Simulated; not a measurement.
# Property card for Al3Cu

All numbers below come from DFT PBE, scalar-relativistic, plane waves, PAW.

Cutoff 420 eV; k points 18×18×6 on the computed 4-atom cell (Γ-centred); Gaussian smearing, width 0.10 eV; no spin polarisation.

The structure is relaxed at this level of theory with its symmetry kept, and needn't be the ground state of this composition.

```yaml
crystal:
  lattice:
    - [2.81725, 0.00000, 0.00000]
    - [-1.40863, 2.43981, 0.00000]
    - [0.00000, 0.00000, 8.85160]
  atoms:
    - { symbol: Al, position: [0.66667, 0.33333, 0.50000] }
    - { symbol: Al, position: [0.33333, 0.66667, 0.23104] }
    - { symbol: Al, position: [0.33333, 0.66667, 0.76896] }
    - { symbol: Cu, position: [0.66667, 0.33333, 0.00000] }
```

| Property | Result |
| --- | --- |
| Space group | P-6m2 (No. 187) |
| Volume per atom | 15.21 Å³ |
| Formation energy from the elements' standard states (uncorrected) | -0.018 eV/atom |
| Kohn–Sham band gap | none (metal) |
| Density of states at the Fermi level | 1.5 states/eV per cell |
| Orbital (Löwdin) character within 0.5 eV of the Fermi level | Al 3p 57 %, Al 3s 25 %, Cu 3d 7 %, unprojected 6 % |
| Bader charge by site (e) | Al (1 in the cell) 0.05, Al (2 in the cell) 0.35, Cu (1 in the cell) -0.75 |

Another cell of Al3Cu relaxed alike, in Cmmm, lies 28 meV/atom lower, so this cell isn't the stable form at this level.

The cell was found from a structure generator's guess, not taken from experiment. Löwdin shares on free-atom orbitals overweight diffuse shells.

Wall-clock times with 4 atoms in the input, where recorded: PBE cell relaxation (2 runs), 35 s to 2 min each; PBE single point, 82 s. They ran on one thread of Arm Neoverse V1 or Arm Neoverse V2. Launch command of the longest: `dft run input.yaml --threads 1 --pin off --max-ram 2560MiB --backend cpu --events-out ev --progress --plain --runs-dir out`. This isn't a like-for-like benchmark. The hosts were shared, so the times are rough. The program was a development build.
